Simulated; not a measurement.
All numbers below come from DFT PBE, scalar-relativistic, plane waves, PAW. All cells share a 420 eV cutoff and Γ-centred k meshes spaced at most about 0.3 Å⁻¹ (2π included). No spin polarisation in the final relaxations.

Temperature and zero-point effects are left out. All come from trial cells, and lower structures may exist.

**Question.** These unrelaxed guesses for Ga2O3 are each relaxed within their symmetry. Order them by the energy at which they end, lowest first.
A.

```cif
data_structure
_symmetry_space_group_name_H-M 'Imm2'
_symmetry_Int_Tables_number 44
_cell_length_a 3.0888
_cell_length_b 9.2664
_cell_length_c 4.3682
_cell_angle_alpha 90.000
_cell_angle_beta 90.000
_cell_angle_gamma 90.000
_cell_volume 125.03
loop_
_atom_site_label
_atom_site_type_symbol
_atom_site_symmetry_multiplicity
_atom_site_Wyckoff_symbol
_atom_site_fract_x
_atom_site_fract_y
_atom_site_fract_z
_atom_site_occupancy
Ga1 Ga 4 d 0.50000 0.16667 0.50000 1
O1 O 4 d 0.00000 0.16667 0.75000 1
O2 O 2 b 0.50000 0.00000 0.25000 1
```

B.

```cif
data_structure
_symmetry_space_group_name_H-M 'Pm'
_symmetry_Int_Tables_number 6
_cell_length_a 4.6122
_cell_length_b 2.8826
_cell_length_c 4.9928
_cell_angle_alpha 90.000
_cell_angle_beta 90.000
_cell_angle_gamma 90.000
_cell_volume 66.38
loop_
_atom_site_label
_atom_site_type_symbol
_atom_site_symmetry_multiplicity
_atom_site_Wyckoff_symbol
_atom_site_fract_x
_atom_site_fract_y
_atom_site_fract_z
_atom_site_occupancy
Ga1 Ga 1 a 0.00000 0.00000 0.00000 1
Ga2 Ga 1 b 0.00000 0.50000 0.50000 1
O1 O 1 a 0.76000 0.00000 0.66667 1
O2 O 1 b 0.76000 0.50000 0.16667 1
O3 O 1 b 0.24000 0.50000 0.83333 1
```

**Answer.** B (ends in Amm2, 0 meV/atom), A (ends in Imm2, 12 meV/atom).

With atoms moved at random, Amm2 came back. Other cells relaxed within their symmetry can be saddle points. The part of the Crystallography Open Database at hand lists Ga2O3 in space groups No. 12, 60, 167; no cell shown has one of them. Some candidate types were left out of the draw beforehand, so a known form may be missing.

Timing: of two of the runs behind this (PBE cell relaxation; inputs of 5 atoms), the shorter took 35 s of wall time and the longer 3.1 min, on one thread of Intel Xeon 6975P-C (Granite Rapids) or Intel Xeon Platinum 8488C (Sapphire Rapids). Launch command: `dft run input.yaml --threads 1 --pin off --max-ram 2560MiB --backend cpu --events-out ev --progress --plain --runs-dir out`. The hosts were shared, and the program was a development build.
